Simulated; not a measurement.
**BiPt in the rocksalt structure**

Computed with an electronic-structure code (plane waves, PAW, 500 eV cutoff): r²SCAN, scalar-relativistic, no spin polarisation, 10×10×10 k-mesh, Gaussian smearing of 0.05 eV. The datasets are the program's generated set soft_2.

```xyz
2
Lattice="0.0000 2.8436 2.8436 2.8436 0.0000 2.8436 2.8436 2.8436 0.0000" Properties=species:S:1:pos:R:3 pbc="T T T"
Pt    2.8436    2.8436    2.8436
Bi    0.0000    0.0000    0.0000
```

The start was a prototype's sites filled with these elements. The Crystallography Open Database lists the compound in space group P63/mmc, so this is a trial structure.

Path: Γ–X–U | K–Γ–L–W–X, with Γ = (0.000, 0.000, 0.000), X = (0.500, 0.000, 0.500), U = (0.625, 0.250, 0.625), K = (0.375, 0.375, 0.750), L = (0.500, 0.500, 0.500), W = (0.500, 0.250, 0.750) in reciprocal vectors of the calculation's cell.

Bands as a text map, energy in eV from the Fermi level (dashes), each leg drawn with the same width:
```
  2.86 |*   *        *   *     *         *         *    
  2.57 |                                  *             
  2.29 |            *        *    *                     
  2.00 |                         *        *         *   
  1.71 |           *          *                         
  1.43 |**        *     *    ****          *            
  1.14 |  *                   * *                       
  0.86 | * * *   *    **    *              *         *  
  0.57 |        *          *                            
  0.29 |  * * **     *                      *         **
  0.00 |---***------*------------*----------*-----------
 -0.29 |     *     *      *  *                          
 -0.57 |          *                          *          
 -0.86 |      *  *       *                              
 -1.14 |        *           *     *           *         
 -1.43 |       **********  *                  **********
 -1.71 |        *     *****        *          ****  *** 
 -2.00 |         * ***              *         ******    
 -2.29 |       *******               *******************
 -2.57 |     ****  *  ******         *********        **
 -2.86 |******   *  ***** ******* ***                *  
 -3.14 |*****     *         ******                      
 -3.43 |   **      **       **   **                 *   
 -3.71 |     *****   *     **     *                 ****
 -4.00 |  *       **  *** * *      *             ***    
 -4.29 |            ********       ***    **********    
 -4.57 |   *   ***** *                *****      *  ****
 -4.86 |      *       **                      ***       
        Γ      X      UK       Γ       L       W       X
```

(1) By these bands, is it a metal or an insulator, and if it has a gap, where are the band edges on this path?

Answer:

(1) A metal: bands cross the Fermi level.

The calculation's cell holds 33 valence electrons, an odd number. Without magnetic order each band takes two, so one stays part-filled and the crystal must be a metal. (Only strong correlation, outside this picture, could make a Mott insulator of it.)

It ran for 13 s on 2 threads of Arm Neoverse V2, on a shared host, peak memory 0.47 GiB.

Scalar-relativistic only: spin–orbit splittings of the heavy atoms' levels are missing.
